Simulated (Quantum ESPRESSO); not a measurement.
# CrN: Wannier functions under several settings

```
CELL_PARAMETERS angstrom
2.60648 0.00000 0.00000
0.00000 2.60648 0.00000
0.00000 0.00000 2.60648
ATOMIC_POSITIONS crystal
Cr 0.00000 0.00000 0.00000
N 0.50000 0.50000 0.50000
```

The cell comes from a database or a generator and needn't be the stable form of this composition.

All runs used Quantum ESPRESSO 7.5; potentials PseudoDojo 0.4.1 SR LDA standard; k mesh 8 × 8 × 8; given cell; collinear spin, ferromagnetic start; cutoff 1279 eV; occupations fermi-dirac, width 0.05 eV.

```tsv
level	start	Wannier mesh	spread a function (Å²)	RMS miss of the bands (meV)
LDA	atomic projections with disentanglement	6 × 6 × 6	?	?
LDA	atomic projections with disentanglement, not minimised	6 × 6 × 6	1.01	7
LDA	SCDM with an erfc weight	6 × 6 × 6	1.57	43
```

Q: What stands in the row left open?

A: Spread a function 0.72 Å²; RMS miss of the bands 6 meV.

Caveats: a cell with one magnetic atom can't hold antiferromagnetic order, which such compounds often take; the Wannier minimisation didn't converge (some runs).

For the row left open. Caveat: the Wannier minimisation didn't converge; a cell with one magnetic atom can't hold antiferromagnetic order, which such compounds often take.

Cost: 3 timed runs behind this (inputs of 2 atoms) needed 4 to 5.4 min of wall time each, on one thread of Intel Xeon Platinum 8559C (Emerald Rapids). The hosts were shared, so the times are rough.
